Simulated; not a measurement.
## Equation of state of lead, bcc

Computed with DFT, PBEsol, plane waves (420 eV) with PAW, scalar-relativistic. The PAW files were generated under PBE, with cores re-solved for the functional.

The cell is scaled uniformly from the relaxed one, with fractional coordinates and shape fixed. Energies are extrapolated to zero smearing, pressures are those at the given smearing. Magnetic state: spin not included.

```csv
V (Å³/atom),E − E₀ (meV/atom),P (GPa)
26.327,79.4,8.17
27.523,31.9,4.76
28.720,7.1,2.08
29.917,0.0,-0.02
31.113,6.9,-1.69
32.310,24.9,-3.01
33.507,51.6,-4.06
```

(1) Fit a third-order Birch-Murnaghan equation.

## Answers

(1) V₀ = 29.88 Å³/atom, B₀ = 47 GPa, B₀′ = 4.9.

Time and hardware: 7 timed runs behind this (PBEsol equation of state) took 0.98 to 1.6 s of wall time each (median 1.1 s), on 2 threads of Intel Xeon Platinum 8375C (Ice Lake). Shared hosts; development build.
